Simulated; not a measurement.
The elements of this relaxed trial crystal are hidden behind letters.

```
lattice vectors (Å)
   3.1809    0.0000    0.0000
  -1.5904    2.7547    0.0000
   0.0000    0.0000    3.0597
fractional positions
X 0.0000 0.0000 0.5000
Z 0.6667 0.3333 0.5000
```

All numbers below come from an electronic-structure code, DFT PBE+D3(BJ), scalar-relativistic, plane waves, PAW. Cutoff 420 eV, Γ-centred 24×24×18 mesh (2-atom cell), Gaussian smearing of 0.10 eV, no spin polarisation.

| Item | Value |
| --- | --- |
| Space group | P-6m2 (No. 187) |
| Conventional cell | a = 3.181 Å, c = 3.060 Å |
| Volume per atom | 13.41 Å³ |
| Density | 4.93 g/cm³ |
| Energy over the elements | −0.23 eV/atom |
| Gap on the 24×24×18 mesh of the 2-atom cell | 0 eV (a metal) |

Energies are uncorrected and count from the elements' standard states at the same level.

Question: X is a d-block element of period 4 and Z is a p-block element of period 2. Which elements are they?

Answer: X = Cu, Z = O, so the formula is CuO. Density times volume gives a mean mass of 4.93 × 13.41/1.6605 = 39.8 u per atom, and this set has 39.8 u. Cu is surrounded by 3 O at 1.84 Å; O is surrounded by 3 Cu at 1.84 Å. Other sets within the hints have nearly the same mass, so mass alone doesn't settle it; this one was computed.

In such compounds of Cu a zero gap at this level may well be an artefact, since no Hubbard U is applied. An odd number of electrons in the primitive cell allows no gap without spin; a larger cell or a magnetic state could open one. Symmetry constrained the relaxation, so the result can be a saddle point.

Wall times, where recorded: PBE+D3(BJ) single point (4 atoms), 16 s; PBE+D3(BJ) cell relaxation (3 runs, 2 to 4 atoms), 57 s to 4.4 min each. They ran on one thread of Intel Xeon Platinum 8259CL (Skylake/Cascade Lake). Launch command: `dft run input.yaml --threads 1 --pin off --max-ram 2560MiB --backend cpu --events-out ev --progress --plain --runs-dir out`. Each time covers all that its run computed. The hosts were shared with other jobs. The program was a development build.
